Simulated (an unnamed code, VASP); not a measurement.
# Ga12Sb5As7 (generalised stacking fault on (111) (shuffle set) of a GaAs-GaSb solid solution): VASP beside the unnamed code

Aim: how closely do two programs agree when they are given the same cell, functional and k mesh? The cell is taken from a series of runs on this material, whose earlier steps may have relaxed, scaled, displaced or heated it; both programs get it as it stands.

Calculated with the unnamed code; plane waves, with VASP 6.6.1 beside it; PBE.

**1. The starting structure**

The cell holds 48 atoms: 24 Ga, 10 Sb and 14 As. Cell: a = 8.267 Å, b = 7.159 Å, c = 20.435 Å, α = 90.0°, β = 82.3°, γ = 90.0°. As first built, before any earlier steps moved the atoms or strained the cell (in the runner's words): zinc-blende GaAs (a = 5.8453 A), cell with z along [111], 2 x 1 x 2 periods; the third cell vector is tilted by 0.667 of 1/2[1-10] and lengthened by 0 A, so the cell holds one fault (shuffle set); displaced by a Gaussian of 0.01 A; 10 of 24 As sites given to Sb at random (lattice constant by Vegard's rule between GaAs and GaSb). The structure's axis is c.

**2. VASP: single point, PBE**

With cell and atoms fixed, the geometry can't cause a difference; cores, projectors, grids and the points listed under the comparison can.

Lines of VASP's logs that name or quote its potential files are left out.

File INCAR:

```
SYSTEM = Ga12Sb5As7
PREC = Accurate
ENCUT = 500
EDIFF = 1E-06
NELM = 120
ISMEAR = -1
SIGMA = 0.05
LREAL = Auto
ALGO = Normal
GGA = PE
NBANDS = 256
LORBIT = 11
LWAVE = .FALSE.
LCHARG = .FALSE.
ISIF = 2
LASPH = .TRUE.
GGA_COMPAT = .FALSE.
EFERMI = MIDGAP
KPAR = 4
```

File POSCAR:

```
Ga12Sb5As7
1.0
    8.2665000000      0.0000000000      0.0000000000
    0.0000000000      7.1590000000      0.0000000000
    2.7554700000      0.0000000000     20.2487100000
Ga Sb As
24 10 14
Direct
    0.4391800000      0.4994900000      0.9376800000
    0.7152700000      0.8300000000      0.1039600000
    0.9384300000      0.4995400000      0.9375800000
    0.2154500000      0.8292800000      0.1045400000
    0.1871000000      0.9995600000      0.9383700000
    0.4665200000      0.3333200000      0.1037600000
    0.4085300000      0.6659300000      0.2709000000
    0.6616500000      0.1679300000      0.2704500000
    0.6018600000      0.4997800000      0.4372300000
    0.5519300000      0.8345700000      0.6035000000
    0.6894500000      0.9994400000      0.9381300000
    0.9637100000      0.3345200000      0.1045200000
    0.9116400000      0.6683000000      0.2699200000
    0.1567600000      0.1645400000      0.2712100000
    0.1044500000      0.5001000000      0.4367200000
    0.0496300000      0.8358000000      0.6040700000
    0.3547700000      0.9994200000      0.4369500000
    0.2984200000      0.3327700000      0.6040000000
    0.2412400000      0.6669200000      0.7715300000
    0.4939900000      0.1680200000      0.7705200000
    0.8533800000      0.9978200000      0.4370500000
    0.8007000000      0.3333300000      0.6039700000
    0.7450800000      0.6672200000      0.7716900000
    0.9927700000      0.1666200000      0.7706100000
    0.7284500000      0.4992000000      0.0632100000
    0.6192500000      0.1663300000      0.3956400000
    0.5638700000      0.4992500000      0.5625300000
    0.5064700000      0.8341700000      0.7283000000
    0.9790700000      0.0007800000      0.0625400000
    0.8679000000      0.6674800000      0.3962000000
    0.2017000000      0.6674600000      0.8955200000
    0.4505000000      0.1666400000      0.8962300000
    0.8118100000      0.0022000000      0.5625300000
    0.9531800000      0.1641600000      0.8957000000
    0.6722400000      0.8338800000      0.2295000000
    0.2301400000      0.4992000000      0.0617700000
    0.1737100000      0.8340000000      0.2287800000
    0.4795700000      0.9992500000      0.0625500000
    0.4245000000      0.3356000000      0.2293400000
    0.3676300000      0.6647800000      0.3951600000
    0.9235900000      0.3338200000      0.2294500000
    0.1200600000      0.1673400000      0.3957000000
    0.0630600000      0.5007800000      0.5630400000
    0.0071900000      0.8316800000      0.7296500000
    0.3119300000      0.0001900000      0.5622700000
    0.2572000000      0.3331100000      0.7296700000
    0.7559200000      0.3314100000      0.7292500000
    0.6989700000      0.6654300000      0.8960900000
```

File KPOINTS:

```
Automatic mesh
0
Gamma
2 2 1
0 0 0
```

The projector-augmented-wave data sets are Ga_d, Sb and As (PBE family, release 64).

Launch:

```sh
$ mpirun -np 8 vasp_std
```

Numbers of over 12 decimals in the logs are rounded to 6 here.

Output:

```text
[banner, memory and clock lines left out]
running    8 mpi-ranks, on    1 nodes
[...]
|                                                                             |
|           W    W    AA    RRRRR   N    N  II  N    N   GGGG   !!!           |
|           W    W   A  A   R    R  NN   N  II  NN   N  G    G  !!!           |
|           W    W  A    A  R    R  N N  N  II  N N  N  G       !!!           |
|           W WW W  AAAAAA  RRRRR   N  N N  II  N  N N  G  GGG   !            |
|           WW  WW  A    A  R   R   N   NN  II  N   NN  G    G                |
|           W    W  A    A  R    R  N    N  II  N    N   GGGG   !!!           |
|                                                                             |
|     For optimal performance we recommend to set                             |
|       NCORE = 2 up to number-of-cores-per-socket                            |
|     NCORE specifies how many cores store one orbital (NPAR=cpu/NCORE).      |
|     This setting can greatly improve the performance of VASP for DFT.       |
|     The default, NCORE=1 might be grossly inefficient on modern             |
|     multi-core architectures or massively parallel machines. Do your        |
|     Unfortunately you need to use the default for GW and RPA                |
|     calculations (for HF NCORE is supported but not extensively tested      |
|     yet).                                                                   |
|                                                                             |

 LDA part: xc-table for (Slater+PW92), standard interpolation
 POSCAR, INCAR and KPOINTS ok, starting setup
[...]
entering main loop
       N       E                     dE             d eps       ncg     rms          rms(c)
DAV:   1     0.509926373084E+04    0.50993E+04   -0.16662E+05  2048   0.225E+03
DAV:   2     0.107802089672E+04   -0.40212E+04   -0.39077E+04  2064   0.641E+02
DAV:   3    -0.455197657436E+02   -0.11235E+04   -0.10464E+04  2480   0.222E+02
DAV:   4    -0.174569954422E+03   -0.12905E+03   -0.12433E+03  2392   0.703E+01
[...]
DAV:  16    -0.182573303324E+03   -0.29844E-05   -0.54406E-05  2592   0.517E-02    0.469E-03
DAV:  17    -0.182573306489E+03   -0.31653E-05   -0.25401E-05  2352   0.243E-02    0.289E-03
DAV:  18    -0.182573306856E+03   -0.36702E-06   -0.43291E-06  1632   0.104E-02
   1 F= -.18257331E+03 E0= -.18255225E+03  d E =-.421230E-01
```

Hardware: 8 MPI ranks of AMD EPYC 9R45 (Zen 5), shared host.

From OUTCAR (step 2):

```text
  Total       29.7503656     28.0590219     24.1155554     -0.5313584     -2.5587744     11.4757044
  in kB       39.7769516     37.5155846     32.2430753     -0.7104390     -3.4211426     15.3432917
  external PRESSURE =      36.5118705 kB  Pullay stress =       0.0000000 kB

 POSITION                                       TOTAL-FORCE (eV/Angst)
 -----------------------------------------------------------------------------------
      6.21423      3.57585     18.98681         0.055798      0.490575      0.917682
      6.19924      5.94197      2.10506        -1.175489      0.696778      0.970976
     10.34101      3.57621     18.98479        -1.618251      0.380155      0.781847
      2.06907      5.93682      2.11680         0.787925     -0.598347      0.431915
      4.13231      7.15585     19.00078        -0.434690     -0.125600      1.141499
      4.14240      2.38624      2.10101        -1.351332     -0.854648      0.657466
      4.12357      4.76739      5.48538        -0.025070      0.030053     -0.079748
      6.21475      1.20221      5.47626        -0.175739     -0.062156     -1.198335
      6.18005      3.57793      8.85334        -0.862124      0.542233     -0.401532
      6.22546      5.97469     12.22010        -1.284408      0.364140     -0.398672
      8.28433      7.15499     18.99592        -0.951565     -1.210269      0.915866
      8.25451      2.39483      2.11640         1.018836      0.296353      0.982281
      8.27983      4.78436      5.46553        -0.152775     -0.054893     -0.999354
      2.04317      1.17794      5.49165         0.174047      0.126147     -0.094774
[...]
-----------------------------------------------------------------------------------
    total drift:                                0.012014     -0.018208     -0.039342

  FREE ENERGIE OF THE ION-ELECTRON SYSTEM (eV)
  ---------------------------------------------------
  free  energy   TOTEN  =      -182.5733068564 eV

  energy  without entropy=     -182.5311838239  energy(sigma->0) =     -182.55224534

[... 3 further parts left out ...]
[key lines of the parts left out:]
E-fermi :   4.5719
```

The run ends at a pressure of 3.65 GPa, with forces up to 1.8 eV/Å.

**3. The unnamed code: single point, PBE**

The unnamed code runs on its default PAW (the set named soft_2) files.

The same cell, functional, mesh and smearing now go to the unnamed code, which takes its cutoff from its data sets.

File input.yaml:

```yaml
crystal:
  lattice:
    - [8.2665, 0.0, 0.0]
    - [0.0, 7.159, 0.0]
    - [2.75547, 0.0, 20.24871]
  atoms:
    - { symbol: Ga, position: [0.43918, 0.49949, 0.93768] }
    - { symbol: Sb, position: [0.72845, 0.4992, 0.06321] }
    - { symbol: Ga, position: [0.71527, 0.83, 0.10396] }
    - { symbol: As, position: [0.67224, 0.83388, 0.2295] }
    - { symbol: Ga, position: [0.93843, 0.49954, 0.93758] }
    - { symbol: As, position: [0.23014, 0.4992, 0.06177] }
    - { symbol: Ga, position: [0.21545, 0.82928, 0.10454] }
    - { symbol: As, position: [0.17371, 0.834, 0.22878] }
    - { symbol: Ga, position: [0.1871, 0.99956, 0.93837] }
    - { symbol: As, position: [0.47957, 0.99925, 0.06255] }
    - { symbol: Ga, position: [0.46652, 0.33332, 0.10376] }
    - { symbol: As, position: [0.4245, 0.3356, 0.22934] }
    - { symbol: Ga, position: [0.40853, 0.66593, 0.2709] }
    - { symbol: As, position: [0.36763, 0.66478, 0.39516] }
    - { symbol: Ga, position: [0.66165, 0.16793, 0.27045] }
    - { symbol: Sb, position: [0.61925, 0.16633, 0.39564] }
    - { symbol: Ga, position: [0.60186, 0.49978, 0.43723] }
    - { symbol: Sb, position: [0.56387, 0.49925, 0.56253] }
    - { symbol: Ga, position: [0.55193, 0.83457, 0.6035] }
    - { symbol: Sb, position: [0.50647, 0.83417, 0.7283] }
    - { symbol: Ga, position: [0.68945, 0.99944, 0.93813] }
    - { symbol: Sb, position: [0.97907, 0.00078, 0.06254] }
    - { symbol: Ga, position: [0.96371, 0.33452, 0.10452] }
    - { symbol: As, position: [0.92359, 0.33382, 0.22945] }
    - { symbol: Ga, position: [0.91164, 0.6683, 0.26992] }
    - { symbol: Sb, position: [0.8679, 0.66748, 0.3962] }
    - { symbol: Ga, position: [0.15676, 0.16454, 0.27121] }
    - { symbol: As, position: [0.12006, 0.16734, 0.3957] }
    - { symbol: Ga, position: [0.10445, 0.5001, 0.43672] }
    - { symbol: As, position: [0.06306, 0.50078, 0.56304] }
    - { symbol: Ga, position: [0.04963, 0.8358, 0.60407] }
    - { symbol: As, position: [0.00719, 0.83168, 0.72965] }
    - { symbol: Ga, position: [0.35477, 0.99942, 0.43695] }
    - { symbol: As, position: [0.31193, 0.00019, 0.56227] }
    - { symbol: Ga, position: [0.29842, 0.33277, 0.604] }
    - { symbol: As, position: [0.2572, 0.33311, 0.72967] }
    - { symbol: Ga, position: [0.24124, 0.66692, 0.77153] }
    - { symbol: Sb, position: [0.2017, 0.66746, 0.89552] }
    - { symbol: Ga, position: [0.49399, 0.16802, 0.77052] }
    - { symbol: Sb, position: [0.4505, 0.16664, 0.89623] }
    - { symbol: Ga, position: [0.85338, 0.99782, 0.43705] }
    - { symbol: Sb, position: [0.81181, 0.0022, 0.56253] }
    - { symbol: Ga, position: [0.8007, 0.33333, 0.60397] }
    - { symbol: As, position: [0.75592, 0.33141, 0.72925] }
    - { symbol: Ga, position: [0.74508, 0.66722, 0.77169] }
    - { symbol: As, position: [0.69897, 0.66543, 0.89609] }
    - { symbol: Ga, position: [0.99277, 0.16662, 0.77061] }
    - { symbol: Sb, position: [0.95318, 0.16416, 0.8957] }
kpoints:
  mp_grid: { grid: [2, 2, 1] }
hamiltonian:
  xc: pbe
scf:
  occupations: { method: fermi_dirac, width: 0.05 }
output:
  forces: true
  stress: true
  populations: true
  dos:
    method: { smearing: { sigma: 0.1 } }
    de: 0.1
    projected: { site_lists: { As: [As], Ga: [Ga], Sb: [Sb] } }
  eigenvalues: true
  write_density: true
  write_potential: true
  volumetric_format: npy
```

Launch:

```sh
$ dft run input.yaml --threads 8 --pin off --max-ram 15872MiB --backend cpu --events-out ev --progress --plain --runs-dir out
```

Output:

```text
Engine: dft, aarch64-unknown-linux-gnu
Pseudopotentials: kind: paw
Pseudopotential: Ga, paw, valence charge 13, recommended cutoff 420 eV (normal), Ga.paw
Pseudopotential: Sb, paw, valence charge 15, recommended cutoff 420 eV (normal), Sb.paw
Pseudopotential: As, paw, valence charge 15, recommended cutoff 420 eV (normal), As.paw
Functional definition: PBE
  parameter kappa = 0.804
  parameter beta = 0.066725
  exchange = pbe_x(kappa = kappa, mu = beta*pi^2/3)
  correlation = pbe_c(beta = beta)
Crystal: 48 atoms, lattice volume = 1198.316 Å³
Basis set: ecut = 420 eV, 23423 PW (Γ), exchange–correlation on 120×96×288 points (8 copies of the dense FFT grid, shifted against one another)
Bands: 404, of which v1, the nominal top of the filled ones, is band 336 counted from 1 (335 counted from 0)
Symmetry: 1 space group operations
Space group: P1 (ITA 1), of the structure as read, at distance tolerance 1.1e-4 Å
k-points: 4
Non-local potential: Ga, projectors of the file, l = 0: 2, l = 1: 2, l = 2: 3, l = 3: 1
Non-local potential: Sb, projectors of the file, l = 0: 2, l = 1: 2, l = 2: 2, l = 3: 2
Non-local potential: As, projectors of the file, l = 0: 2, l = 1: 2, l = 2: 3, l = 3: 1
PAW form: soft (Blöchl's): semilocal exchange-correlation on the pseudo side does not see the compensation charge
PAW one-centre angular grid: Ga, 590 points (default); XC on 64 Gauss nodes
PAW one-centre angular grid: Sb, 590 points (default); XC on 64 Gauss nodes
PAW one-centre angular grid: As, 590 points (default); XC on 64 Gauss nodes
Initial density: superposition of atomic densities (neutral atoms: chi_scale 0, normalization atom), corrected by the library's trained network
Initial wavefunctions: pseudopotential atomic-orbital guess
Functional: x = pbe(κ = 0.804, μ = 0.219515), c = pbe(β = 0.066725)
SCF iter   1: F=—  HF=-223629.472363 eV  |F-HF|=—  |Δ(HF+E_count)|=         —  Δρ=1.85e-3  dr2=8.60e-2  ethr=1.77e-3  ⟨swp⟩=6.0  Hψ=5870  notcnv=0  defer=28
preconditioner: auto → LDOS  [metal: Δε(μ)=0.108 eV  Ē_g=14.090 eV  σ=0.050 eV  W_gap=0.49  n_scr=310 (ndim 8)  ℏωp=22.3 eV  f_vac=0.080  D(μ)=4.67/eV (n_scr^D=8)  β→1.0]
SCF iter   2: F=—  HF=-223629.442682 eV  |F-HF|=—  |Δ(HF+E_count)|=   2.97e-2  Δρ=1.44e-3  dr2=5.01e-2  ethr=1.28e-5  ⟨swp⟩=2.0  Hψ=2983  notcnv=0  defer=213
SCF iter   3: F=—  HF=-223629.427767 eV  |F-HF|=—  |Δ(HF+E_count)|=   1.49e-2  Δρ=3.83e-4  dr2=4.44e-3  ethr=7.46e-6  ⟨swp⟩=2.0  Hψ=2514  notcnv=0  defer=213
SCF iter   4: F=—  HF=-223629.426280 eV  |F-HF|=—  |Δ(HF+E_count)|=   1.49e-3  Δρ=8.54e-5  dr2=1.69e-4  ethr=6.61e-7  ⟨swp⟩=2.0  Hψ=2408  notcnv=0  defer=213
SCF iter   5: F=—  HF=-223629.426288 eV  |F-HF|=—  |Δ(HF+E_count)|=   8.18e-6  Δρ=3.32e-5  dr2=3.20e-5  ethr=2.52e-8  ⟨swp⟩=2.0  Hψ=2471  notcnv=0  defer=213
SCF iter   6: F=—  HF=-223629.426449 eV  |F-HF|=—  |Δ(HF+E_count)|=   1.60e-4  Δρ=1.02e-5  dr2=2.02e-6  ethr=4.76e-9  ⟨swp⟩=2.0  Hψ=2570  notcnv=0  defer=186
SCF iter   7: F=—  HF=-223629.426449 eV  |F-HF|=—  |Δ(HF+E_count)|=   6.16e-7  Δρ=3.63e-6  dr2=2.02e-7  ethr=3.01e-10  ⟨swp⟩=2.0  Hψ=2470  notcnv=0  defer=186
SCF iter   8: F=-223629.426449 eV  HF=-223629.426449 eV  |F-HF|=2.53e-8  |Δ(HF+E_count)|=   1.65e-7  Δρ=1.28e-6  dr2=1.91e-8  ethr=1.49e-11  ⟨swp⟩=14.2  Hψ=12370  notcnv=0
SCF 1 converged in 8 iterations: F = -223629.426449 eV  dr2 = 1.91e-8
  greatest PAW one-centre occupation: 0.999 electrons in one spin orbital (limit 2), on the As atom at site 45 (counted from 0), in its partial waves of l = 2
SCF converged after 8 iterations
Free energy (F): -223629.426449 eV
Harris-Foulkes:  -223629.426449 eV  (|F-HF|=2.53e-8)
Internal energy: -223629.385459 eV  (E = F + TS)
E sigma→0 (E₀):  -223629.405954 eV
Entropy (-TS):   -0.040990 eV (-0.854 meV/atom)
Fermi energy:    8.171786 eV
--- Per-component energies (eV) ---
  E_band       = -6966.173240
  E_kinetic    = 6304.444136
  E_local      = -93801.745586  (includes V_loc(G=0)·N_el)
  E_nonlocal   = 4431.998169
  E_hartree    = 45571.778381
  E_xc         = -4152.158715
  E_vxc        = -3464.738582  (∫ρ·V_xc dr)
  E_paw        = -119185.798823  (= ΣΔE_a)
  E_vpaw       = -11579.684573  (= ΣTr[D̂ρ^β])
  E_aug_tail   = -0.002612  (compensation charges beyond the density's cutoff)
  E_ewald      = -62797.900408
  E_smearing   = -0.040990  (= −TS)
  E_closure    = 0.000000  (closes the sum)
  Σ components = -223629.426449   (vs F -223629.426449, Δ=0.00e0)
--- Forces (eV/Å), atoms counted from 1 ---
  atom   1  Ga     0.05653211     0.48793742     0.90565031
  atom   2  Sb     0.79990361     0.09676570    -1.42869214
  atom   3  Ga    -1.17046520     0.69614221     0.96959619
  atom   4  As     0.18906718     0.05148954    -0.04430956
  atom   5  Ga    -1.61363644     0.37987832     0.76735593
  atom   6  As     0.85859624     0.02613457    -0.27600619
[...]
k-point 3: bands = [... 332 lower, 7.1291, 7.1693, 7.6550, 7.6970, 9.0187, 9.1212, 9.1834, 9.2689, ... 64 higher]
--- Löwdin populations: 48 sites ---
  site symbol       q [e]
     0     Ga     13.1120
     1     Sb     14.6634
     2     Ga     13.1346
     3     As     15.0249
     4     Ga     13.1684
     5     As     15.0834
     6     Ga     13.0291
     7     As     15.0178
     8     Ga     13.2693
     9     As     15.0771
    10     Ga     13.0423
    11     As     15.0256
    12     Ga     12.9495
    13     As     15.0204
    14     Ga     13.0431
    15     Sb     14.6066
    16     Ga     13.2341
    17     Sb     14.6117
    18     Ga     13.2377
    19     Sb     14.6126
    20     Ga     13.1220
    21     Sb     14.6839
    22     Ga     13.1269
    23     As     15.0200
[...]
40     Ga     13.2396
    41     Sb     14.6021
    42     Ga     13.1411
    43     As     15.0200
    44     Ga     13.0586
    45     As     15.0066
    46     Ga     13.0610
    47     Sb     14.5851
  spilling = 0.001541 (of n_electrons = 672.000000)
```

The job ended after 63 s (8 threads of Arm Neoverse V1, shared host; peak memory 8 GiB).

Reading the cycles: dr2 is the Hartree energy of the density residual (eV), the measure of convergence; HF is the Harris–Foulkes estimate of the energy, which meets the free energy F at convergence.

**4. Differences**

Known differences besides the potentials themselves: the data sets hold 672 valence electrons in the unnamed code (on its default PAW (the set named soft_2) files) and 432 in VASP; the cutoff is 420 eV in the unnamed code and 500 eV in VASP (PREC = Accurate, projectors in real space). Total energies have different zeros and are not compared.

Both answers:

| quantity | unnamed code | VASP | difference |
| --- | --- | --- | --- |
| pressure (GPa) | 3.51 | 3.65 | -0.14 |
| gap on the k mesh (eV) | 0.109 | 0.104 | +0.005 |

Forces on 8 of the 48 atoms, those with the largest forces and the largest differences (eV/Å; atoms numbered as in POSCAR):

| atom | unnamed code x, y, z | VASP x, y, z |
| --- | --- | --- |
| Ga2 | -1.170, 0.696, 0.970 | -1.175, 0.697, 0.971 |
| Ga3 | -1.614, 0.380, 0.767 | -1.618, 0.380, 0.782 |
| Ga5 | -0.432, -0.125, 1.127 | -0.435, -0.126, 1.141 |
| Ga6 | -1.344, -0.851, 0.654 | -1.351, -0.855, 0.657 |
| Ga11 | -0.946, -1.208, 0.903 | -0.952, -1.210, 0.916 |
| Ga12 | 1.014, 0.295, 0.981 | 1.019, 0.296, 0.982 |
| Ga19 | -0.906, -0.520, -1.124 | -0.908, -0.522, -1.125 |
| Sb25 | 0.800, 0.097, -1.429 | 0.801, 0.095, -1.434 |

The forces differ by 4.0 meV/Å r.m.s., which is 0.7 % of the r.m.s. force of 0.576 eV/Å (both taken over all components). A gap on the mesh is an upper bound, since the band edges may lie between its points.

**5. Outcome**

```yaml
r_m_s_force_difference_single_point_pbe: 0.69 % of the r.m.s. force
```

**Reading.** The r.m.s. force difference is 0.69 % of the r.m.s. force (single point, PBE), within the 3 % picked in this series as the mark of a large difference. The data sets hold unlike numbers of valence electrons (672 in the unnamed code and 432 in VASP), so part of the differences may come from the potentials. How closely two codes agree says nothing of how well the functional describes the real material.

[Lines on the potential files, build, host, timing and source positions are cut from VASP's logs without a mark.]

[Logs are printed without paths, hosts, clocks, repeated set-up lines and the standing remarks that a program may print on its own settings, such as how far it seeks lower states.]

[Hosts, paths, dates, database ids (printed as entryN), source tags and the programs' standing remarks are cut or masked in the printed files.]

[VASP runs that did not converge can be left out without a line of their own.]
